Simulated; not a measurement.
Structure relaxation of VF₃

Computed with DFT PBE, scalar-relativistic, plane waves, PAW. Cutoff 420 eV, Γ-centred k mesh, Gaussian smearing, collinear spin, first started from parallel moments.

VF₃ was placed on the Cu3Au (L1_2) structure type (Pm-3m, No. 221), with V in place of Au, F in place of Cu, at a guessed volume.

```yaml
crystal:
  lattice:
    - [3.66092, 0.00000, 0.00000]
    - [0.00000, 3.66092, 0.00000]
    - [0.00000, 0.00000, 3.66092]
  atoms:
    - { symbol: V, position: [0.00000, 0.00000, 0.00000] }
    - { symbol: F, position: [0.00000, 0.50000, 0.50000] }
    - { symbol: F, position: [0.50000, 0.00000, 0.50000] }
    - { symbol: F, position: [0.50000, 0.50000, 0.00000] }
```

Cell and atoms relax at zero pressure; the relaxation can't lower the symmetry of the start. After a coarse first stage the cell is made exact in the group found at 0.06 Å.

The zero of energy is the elements' standard structures at the same level (F₂ as a molecule); no fitted shifts are applied.

Describe the relaxed structure.

It keeps Pm-3m (No. 221). The result has the Cu3Au (L1_2) structure. Conventional cell: a = 3.320 Å. V has 12 F at 2.35 Å; F has 4 V at 2.35 Å and 8 F at 2.35 Å.

```cif
data_structure
_symmetry_space_group_name_H-M 'Pm-3m'
_symmetry_Int_Tables_number 221
_cell_length_a 3.3202
_cell_length_b 3.3202
_cell_length_c 3.3202
_cell_angle_alpha 90.000
_cell_angle_beta 90.000
_cell_angle_gamma 90.000
_cell_volume 36.60
loop_
_atom_site_label
_atom_site_type_symbol
_atom_site_symmetry_multiplicity
_atom_site_Wyckoff_symbol
_atom_site_fract_x
_atom_site_fract_y
_atom_site_fract_z
_atom_site_occupancy
V1 V 1 a 0.00000 0.00000 0.00000 1
F1 F 3 c 0.00000 0.50000 0.50000 1
```

What are its volume, energy, gap and moment?

The volume per atom is 9.15 Å³. The density is 4.90 g/cm³. The energy over the elements is -1.70 eV/atom. The gap on the 14×14×14 mesh is 0 eV (a metal). The net moment per atom is 0.50 μB. The largest site moment is 1.86 μB.

The final run used a 14×14×14 mesh on its 4-atom cell and 0.10 eV smearing. The k mesh leaves about 4 meV/atom of noise in metals. Symmetry constrained the relaxation, so the result can be a saddle point.

This form isn't the usual stable structure of the compound.

Cost: 3 runs of about 1.4 core-minutes in all, on Arm Neoverse V1 (shared hosts).